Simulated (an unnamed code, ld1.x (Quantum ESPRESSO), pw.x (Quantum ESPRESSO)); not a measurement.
## What a changed setting does to a pw.x run (fcc Te)

Potential: norm-conserving Troullier–Martins (Kleinman–Bylander form), ld1.x (Quantum ESPRESSO) 7.5, PBE; core [Kr] 4d10, reference 5s1.5 5p4.5; waves: 5p (bound): rc 2.35 bohr; 5d channel at 0.45 Ry: rc 2.35 bohr; 5s (bound): rc 1.50 bohr; local part: the s channel; core correction: a·sin(br)/r model core inside 0.75 bohr.

The reference run (k-mesh 12³, cutoffs 120/480 Ry, Fermi–Dirac 0.01 Ry, mixing_beta 0.4, conv_thr 1e-9, no spin) gives -0.20 GPa at 28.359 Å³/atom, where all-electron LAPW gives 0.13 GPa. This run, with its own iteration cap, changes tot_charge to 3, a wrong or extreme entry chosen on purpose.

```
&control
  calculation='scf', prefix='x', pseudo_dir='./', outdir='./tmp', tstress=.true., disk_io='none'
/
&system
  ibrav=0, nat=1, ntyp=1, ecutwfc=120, ecutrho=480, nbnd=10,
  occupations='smearing', smearing='fd', degauss=0.01, tot_charge=3
/
&electrons
  conv_thr=1e-09, mixing_beta=0.4, electron_maxstep=70
/
ATOMIC_SPECIES
Te 1.0 Te.UPF
CELL_PARAMETERS angstrom
  0.00000000 2.42039904 2.42039904
  2.42039904 0.00000000 2.42039904
  2.42039904 2.42039904 0.00000000
ATOMIC_POSITIONS crystal
Te 0.0000 0.0000 0.0000
K_POINTS automatic
12 12 12 0 0 0
```

```bash
pw.x < Te.scf.in > Te.scf.out
```

**Question.** How does the run end?

**Answer.** It converges in 7 iterations; the free energy moves by -20.01 eV/atom and the pressure by -211.71 GPa. The cell is charged against a uniform background, so energy and pressure depend on the zero of the potential and are not those of the crystal.

```
Message from routine setup:
     using ibrav=0 with symmetry is DISCOURAGED, use correct ibrav instead
     lattice parameter (alat)  =       6.4685  a.u.
     unit-cell volume          =     191.3760 (a.u.)^3
     number of electrons       =         3.00
     number of Kohn-Sham states=           10
     kinetic-energy cutoff     =     120.0000  Ry
     charge density cutoff     =     480.0000  Ry
     scf convergence threshold =      1.0E-09
     Exchange-correlation= PBE
     number of k points=    72  Fermi-Dirac smearing, width (Ry)=  0.0100
     iteration #  1     ecut=   120.00 Ry     beta= 0.40
     total energy              =     -66.58201153 Ry
     estimated scf accuracy    <       0.03249098 Ry
     iteration #  2     ecut=   120.00 Ry     beta= 0.40
     total energy              =     -66.57758549 Ry
     estimated scf accuracy    <       0.00977715 Ry
     iteration #  3     ecut=   120.00 Ry     beta= 0.40
     total energy              =     -66.57828699 Ry
     estimated scf accuracy    <       0.00000906 Ry
     iteration #  4     ecut=   120.00 Ry     beta= 0.40
     c_bands:  1 eigenvalues not converged
     c_bands:  1 eigenvalues not converged
     c_bands:  1 eigenvalues not converged
     c_bands:  1 eigenvalues not converged
     c_bands:  1 eigenvalues not converged
     c_bands:  1 eigenvalues not converged
     total energy              =     -66.57831297 Ry
     estimated scf accuracy    <       0.00000316 Ry
     iteration #  5     ecut=   120.00 Ry     beta= 0.40
     [... 1 repeated lines left out ...]
     total energy              =     -66.57831349 Ry
     estimated scf accuracy    <       0.00000028 Ry
     iteration #  6     ecut=   120.00 Ry     beta= 0.40
     total energy              =     -66.57831352 Ry
     estimated scf accuracy    <          4.3E-09 Ry
     iteration #  7     ecut=   120.00 Ry     beta= 0.40
     the Fermi energy is     5.2868 ev
!    total energy              =     -66.57831352 Ry
     estimated scf accuracy    <          9.7E-10 Ry
     smearing contrib. (-TS)   =      -0.00442695 Ry
     The total energy is F=E-TS. E is the sum of the following terms:
     one-electron contribution =       2.16765559 Ry
     hartree contribution      =       0.22889879 Ry
     xc contribution           =     -50.92726678 Ry
     ewald contribution        =     -18.04317417 Ry
     convergence has been achieved in   7 iterations
          total   stress  (Ry/bohr**3)                   (kbar)     P=    -2119.02
     Message from routine punch:
     Nothing written, as per user request (disk_io='none')
```

The run took about 20 s on one core of a shared host (Intel(R) Xeon(R) 6975P-C, 192 threads, 378 GiB, load 60).
